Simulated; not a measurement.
Si started on a Ga site in wurtzite GaN, 96 atoms, charge +1

The calculation used DFT, PBEsol, PAW, plane waves.

Command:

```sh
dft run in.yaml --threads 8 --pin off --max-ram 118750MiB --runs-dir r --events-out ev --progress --plain --backend cuda --devices 0, --max-vram 170GiB
```

The input less its lattice and atoms:

```yaml
crystal:
  symmetry: { detect: false }
kpoints:
  mp_grid: { grid: [1, 1, 1], shift: [0.25, 0.25, 0.25] }
hamiltonian:
  xc: pbesol
total_charge: 1
scf:
  occupations: { method: fermi_dirac, width: 0.01 }
relax:
  f_tol: 0.03
  max_steps: 80
  escape_saddle: false
  adjacent_minimum: "off"
output:
  forces: true
  eigenvalues: true
  populations: true
  charged_corrections: { epsilon: 9.5 }
```

Start:

```
Ga N Si
1.0
     9.54824    0.00000    0.00000
     0.00000   11.02535    0.00000
     0.00000    0.00000   10.37124
Ga N Si
47 48 1
Direct
  0.16867 0.08521 0.25347
  0.16393 0.08200 0.75312
  0.00080 0.33227 0.24882
  0.99950 0.33244 0.75140
  0.50306 0.08539 0.25441
  0.50100 0.08500 0.74902
  0.33550 0.33018 0.24961
  0.33274 0.33186 0.75084
  0.16776 0.58034 0.25203
  0.16206 0.58606 0.74467
  0.99977 0.83421 0.24940
  0.99902 0.83141 0.75040
  0.83567 0.08567 0.24771
  0.83229 0.07910 0.75288
  0.66838 0.33361 0.24709
  0.66931 0.33311 0.74956
  0.50083 0.58431 0.25130
  0.49991 0.58331 0.74699
  0.33085 0.83348 0.24679
  0.33128 0.83109 0.74933
  0.83670 0.58357 0.24841
  0.83597 0.58175 0.74961
  0.66654 0.82914 0.24876
  0.66534 0.83407 0.75030
  0.99836 0.16429 0.50115
  0.00010 0.16779 0.99868
  0.32956 0.17160 0.50048
  0.33162 0.17024 0.99715
  0.16753 0.41435 0.49925
  0.16356 0.41930 0.99605
  0.00179 0.66640 0.50286
  0.99515 0.66799 0.99953
  0.66628 0.16660 0.50212
  0.66956 0.16859 0.00081
  0.49556 0.41873 0.99581
  0.33489 0.66568 0.49899
  0.33689 0.66871 0.99911
  0.16818 0.91824 0.50118
  0.17011 0.91399 0.00182
  0.83551 0.41835 0.49968
  0.83316 0.41712 0.00290
  0.66613 0.66756 0.49711
  0.66978 0.66635 0.00238
  0.50241 0.91951 0.49889
  0.50107 0.91744 0.99869
  0.83236 0.91878 0.49859
  0.83266 0.91699 0.00081
  0.00348 0.16565 0.18860
  0.00244 0.16753 0.69182
  0.32959 0.16409 0.18710
  0.33350 0.16612 0.69019
  0.16433 0.41923 0.19079
  0.16694 0.41615 0.69111
  0.99851 0.66825 0.18914
  0.99906 0.66787 0.68754
  0.66150 0.16837 0.19063
  0.66931 0.16788 0.68921
  0.50048 0.41704 0.18514
  0.50048 0.41801 0.68742
  0.33385 0.66839 0.19036
  0.33644 0.66511 0.68741
  0.16659 0.91617 0.18779
  0.16422 0.91810 0.69053
  0.83175 0.41528 0.18914
  0.83746 0.41376 0.68942
  0.66701 0.66708 0.18560
  0.66743 0.66525 0.68671
  0.50078 0.91713 0.18642
  0.50190 0.91741 0.68964
  0.83263 0.91657 0.18965
  0.83028 0.91804 0.68449
  0.16726 0.08083 0.43977
  0.16434 0.08344 0.93830
  0.99957 0.33406 0.43987
  0.00391 0.33085 0.93984
  0.49960 0.08554 0.43438
  0.49968 0.08392 0.93561
  0.33204 0.33261 0.43900
  0.33509 0.33494 0.93712
  0.17100 0.58426 0.43838
  0.16970 0.57988 0.93761
  0.00117 0.83467 0.44014
  0.99960 0.83650 0.93812
  0.83432 0.08022 0.43576
  0.83272 0.08105 0.94141
  0.66661 0.33148 0.43786
  0.66701 0.33413 0.93510
  0.50269 0.58179 0.43929
  0.49910 0.58323 0.94065
  0.33256 0.83357 0.43988
  0.33153 0.83258 0.93920
  0.83413 0.58279 0.43515
  0.83449 0.58262 0.93812
  0.66820 0.83551 0.43420
  0.66830 0.83665 0.93427
  0.49887 0.41853 0.50111
```

Steps:

| step | energy less the first (eV) | largest force component (eV/Å) |
| --- | --- | --- |
| start | 0.000 | 2.912 |
| 1 | -1.632 | 1.677 |
| 2 | -2.301 | 0.203 |
| 3 | -2.307 | 0.283 |
| 4 | -2.313 | 0.031 |
| 5 | -2.313 | 0.006 |

End:

```
Ga N Si
1.0
     9.54824    0.00000    0.00000
     0.00000   11.02535    0.00000
     0.00000    0.00000   10.37124
Ga N Si
47 48 1
Direct
  0.16708 0.08366 0.24963
  0.16686 0.08329 0.75029
  0.00022 0.33292 0.24945
  0.00022 0.33309 0.75053
  0.50021 0.08330 0.24934
  0.50021 0.08303 0.75081
  0.33517 0.33433 0.24948
  0.33277 0.33315 0.74768
  0.16660 0.58367 0.24933
  0.16639 0.58378 0.75073
  0.00022 0.83398 0.24985
  0.00021 0.83396 0.74997
  0.83334 0.08367 0.24964
  0.83356 0.08332 0.75031
  0.66523 0.33433 0.24948
  0.66765 0.33316 0.74772
  0.50021 0.58173 0.24947
  0.50024 0.58416 0.74779
  0.33390 0.83325 0.24965
  0.33353 0.83355 0.75031
  0.83381 0.58367 0.24935
  0.83403 0.58377 0.75075
  0.66654 0.83327 0.24967
  0.66692 0.83357 0.75032
  0.00029 0.16650 0.50063
  0.00028 0.16653 0.99999
  0.33576 0.16676 0.50082
  0.33375 0.16731 0.99969
  0.16692 0.41835 0.50065
  0.16736 0.41668 0.99977
  0.00028 0.66802 0.50008
  0.00028 0.66730 0.99994
  0.66477 0.16675 0.50084
  0.66679 0.16731 0.99971
  0.50028 0.41677 0.99846
  0.33250 0.66508 0.50074
  0.33404 0.66639 0.99965
  0.16802 0.91700 0.49991
  0.16713 0.91679 0.00009
  0.83364 0.41839 0.50069
  0.83320 0.41669 0.99981
  0.66804 0.66514 0.50075
  0.66650 0.66640 0.99968
  0.50027 0.91595 0.50042
  0.50028 0.91658 0.99998
  0.83258 0.91703 0.49992
  0.83343 0.91680 0.00010
  0.00027 0.16656 0.18839
  0.00027 0.16675 0.68858
  0.33382 0.16814 0.18911
  0.33399 0.16690 0.68808
  0.16784 0.41625 0.18934
  0.16677 0.41699 0.68795
  0.00026 0.66701 0.18828
  0.00025 0.66698 0.68828
  0.66670 0.16813 0.18912
  0.66652 0.16692 0.68810
  0.50025 0.41676 0.18635
  0.50028 0.41677 0.67263
  0.33473 0.66593 0.18909
  0.33346 0.66639 0.68802
  0.16742 0.91687 0.18864
  0.16733 0.91689 0.68804
  0.83269 0.41625 0.18937
  0.83371 0.41696 0.68797
  0.66580 0.66595 0.18912
  0.66709 0.66641 0.68804
  0.50027 0.91690 0.18829
  0.50026 0.91673 0.68848
  0.83312 0.91688 0.18865
  0.83320 0.91693 0.68805
  0.16860 0.08538 0.43834
  0.16727 0.08368 0.93851
  0.00019 0.33355 0.43835
  0.00018 0.33358 0.93878
  0.50017 0.08299 0.43781
  0.50018 0.08357 0.93884
  0.34688 0.34042 0.44299
  0.33435 0.33403 0.93556
  0.16645 0.58346 0.43773
  0.16688 0.58335 0.93880
  0.00020 0.83479 0.43829
  0.00018 0.83381 0.93825
  0.83176 0.08539 0.43835
  0.83309 0.08368 0.93854
  0.65355 0.34040 0.44301
  0.66602 0.33402 0.93558
  0.50022 0.56964 0.44290
  0.50019 0.58240 0.93557
  0.33474 0.83106 0.43825
  0.33362 0.83298 0.93851
  0.83387 0.58349 0.43775
  0.83347 0.58335 0.93883
  0.66566 0.83111 0.43827
  0.66676 0.83299 0.93852
  0.50030 0.41682 0.49975
```

Self-consistency was reached.

Time: 6.2 s of wall time on one NVIDIA GB200 with 8 processor threads, on a host shared with other runs; peak host memory 2 GiB.

Problem. How much energy did the relaxation gain, and which atom moved most?

Solution. 2.31 eV in 5 steps, from a start with small random displacements; atom 78 (N) moved 0.17 Å, the median atom 0.04 Å (drift of the whole cell removed).

The one k point has no symmetry partners, which can distort the end along one axis.
